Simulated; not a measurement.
## How far is this In5Sb2As3 from the hull?

Level of theory: DFT PBE, scalar-relativistic, plane waves, PAW. Settings: cutoff 420 eV, Γ-centred meshes spaced at most about 0.3 Å⁻¹, and about 0.25 Å⁻¹ or finer for metals (2π included), Gaussian smearing. No spin polarisation.

Energies over the elements count from the elements' standard structures at the same level, with no fitted energy shifts.

These are static total energies at zero pressure. Spin–orbit coupling, which can matter for Sb, is left out. The reference form of As is held partly by dispersion forces, which this level lacks.

The competitors are the elements and 9 reference phases of this chemical system (from databases or known types, among them In2Sb, In2SbAs, In3As, In3Sb, In5Sb3, InAs, InSb, InSb3), relaxed at the same level; other known phases may be missing.

The candidate was reached from: As/Sb ordered on a cell of InSb.

```
In Sb As
1.0
     6.52760    0.00000    0.00000
     0.00000    5.50801    0.00000
    -0.11877    0.00000    7.32043
In Sb As
5 2 3
Direct
  0.96452 0.00000 0.06540
  0.38375 0.00000 0.23434
  0.77137 0.00000 0.45411
  0.17436 0.00000 0.64714
  0.57782 0.00000 0.84437
  0.27987 0.50000 0.43574
  0.09090 0.50000 0.86487
  0.86010 0.50000 0.28935
  0.69471 0.50000 0.59813
  0.45261 0.50000 0.06656
```

Question: Into what would it decompose?

Answer: Its formation energy is 0.098 eV/atom. The lowest competing mixture at this composition is this:

```tsv
phase	space group	source	share of atoms	ΔE_f (eV/atom)
InAs	F-43m (No. 216)	COD	0.6000	-0.244
InSb	F-43m (No. 216)	COD	0.4000	-0.128
```

The mixture lies at -0.198 eV/atom, and the candidate lies 0.30 eV/atom above it. The candidate matches no cell in the subsets of the Crystallography Open Database and the Materials Project at hand. The margin is far too high for a likely synthesis. It holds As–As pairs (shortest 2.52 Å).
